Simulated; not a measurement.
## What DFT gives for Ni₂GeIrS₄

```
Ir S Ni Ge
1.0
    -0.01361    5.29631    0.06920
     5.22392   -0.01361   -0.03263
     2.63742    2.57294   -5.19137
Ir S Ni Ge
1 4 2 1
Cartesian
  0.0220 5.2694 0.0507
  3.9015 3.9217 -3.8089
  1.3308 3.9265 -1.2950
  6.4977 6.5380 -3.7988
  3.9218 1.3393 -1.3485
  2.6049 5.2288 -2.5073
  5.2371 2.6038 -2.5757
  2.5828 2.6046 -0.0110
```

Level: PBE, spin-orbit coupling; 420 eV; 4×4×4 (shifted by 0.5, 0.5, 0 steps) mesh; gaussian occupations (width 0.0961 eV); the program, fixed geometry.

The state carries no moments; the state need not be the lowest.

Forces: The largest is on S3: 1.28 eV/Å, components (-0.80, 0.56, -0.83). It makes 75° with the line to a nearest neighbour, Ni6 at 2.19 Å.
Electronic structure: It is a metal, with about 7.3 states/eV a cell as the mean within 0.25 eV of the Fermi level, mostly Ni d (39 %), S p (27 %) and Ir d (23 %).
Charges: Bader charges in e: Ni +0.47, Ge +1.12, Ir +0.31, S -0.61 to -0.58. In the mean Ge gives up most and S takes most.
Stress: The pressure is -1.1 GPa (compression positive), so with the atoms held at these fractions the cell would first shrink; the forces are large, so a full relaxation may end otherwise. The principal stresses -2.4, -0.9, 0.0 GPa differ, so its shape would change too.

Origin: a cell with a point defect, so it need not be a known compound. Caveats: the k mesh is coarse if the cell is a metal; the SCF threshold is loose for a stress.

Run time: the run behind this (8 atoms in its input) took 2.2 min of wall time on 4 threads (processor not recorded). The program was a development build.
